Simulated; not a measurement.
Computed with DFT PBE, scalar-relativistic, plane waves, PAW. Several structures of Ni₂TeO₂ were relaxed, and the powder pattern of one of them was computed from 10° to 70° in 2θ (λ = 1.5406 Å; lines under 1 % are left out).

Cu Kα1 powder pattern (kinematic, no thermal factors).
```csv
2θ (°),relative intensity
11.23,29
22.57,25
33.49,38
34.15,8
35.43,24
40.77,100
46.09,8
48.58,13
58.16,20
58.59,3
59.88,24
61.14,3
64.83,8
69.20,7
```

Question: Which structure gives it?
A.

```cif
data_structure
_symmetry_space_group_name_H-M 'I4/mmm'
_symmetry_Int_Tables_number 139
_cell_length_a 3.6952
_cell_length_b 3.6952
_cell_length_c 12.2736
_cell_angle_alpha 90.000
_cell_angle_beta 90.000
_cell_angle_gamma 90.000
_cell_volume 167.59
loop_
_atom_site_label
_atom_site_type_symbol
_atom_site_symmetry_multiplicity
_atom_site_Wyckoff_symbol
_atom_site_fract_x
_atom_site_fract_y
_atom_site_fract_z
_atom_site_occupancy
Ni1 Ni 4 e 0.00000 0.00000 0.20725 1
Te1 Te 2 a 0.00000 0.00000 0.00000 1
O1 O 4 d 0.00000 0.50000 0.25000 1
```

B.

```cif
data_structure
_symmetry_space_group_name_H-M 'Immm'
_symmetry_Int_Tables_number 71
_cell_length_a 3.4855
_cell_length_b 3.5734
_cell_length_c 11.1037
_cell_angle_alpha 90.000
_cell_angle_beta 90.000
_cell_angle_gamma 90.000
_cell_volume 138.30
loop_
_atom_site_label
_atom_site_type_symbol
_atom_site_symmetry_multiplicity
_atom_site_Wyckoff_symbol
_atom_site_fract_x
_atom_site_fract_y
_atom_site_fract_z
_atom_site_occupancy
Ni1 Ni 4 j 0.50000 0.00000 0.82720 1
Te1 Te 2 a 0.00000 0.00000 0.00000 1
O1 O 4 i 0.50000 0.50000 0.78932 1
```

C.

```cif
data_structure
_symmetry_space_group_name_H-M 'P3m1'
_symmetry_Int_Tables_number 156
_cell_length_a 3.0870
_cell_length_b 3.0870
_cell_length_c 7.8715
_cell_angle_alpha 90.000
_cell_angle_beta 90.000
_cell_angle_gamma 120.000
_cell_volume 64.96
loop_
_atom_site_label
_atom_site_type_symbol
_atom_site_symmetry_multiplicity
_atom_site_Wyckoff_symbol
_atom_site_fract_x
_atom_site_fract_y
_atom_site_fract_z
_atom_site_occupancy
Ni1 Ni 1 a 0.00000 0.00000 0.10357 1
Te1 Te 1 a 0.00000 0.00000 0.64254 1
Ni2 Ni 1 b 0.33333 0.66667 0.41133 1
O1 O 1 b 0.33333 0.66667 0.00080 1
O2 O 1 c 0.66667 0.33333 0.25176 1
```

Answer: C. Its strongest line, at 2θ = 40.77°, has d = λ/(2 sin θ) = 2.211 Å and is the (1 0 2) reflection of the conventional P3m1 cell with a = 3.087 Å, c = 7.871 Å. The others have their strongest lines at 25.1° (A); 35.3° (B).

The cells needn't be stable.
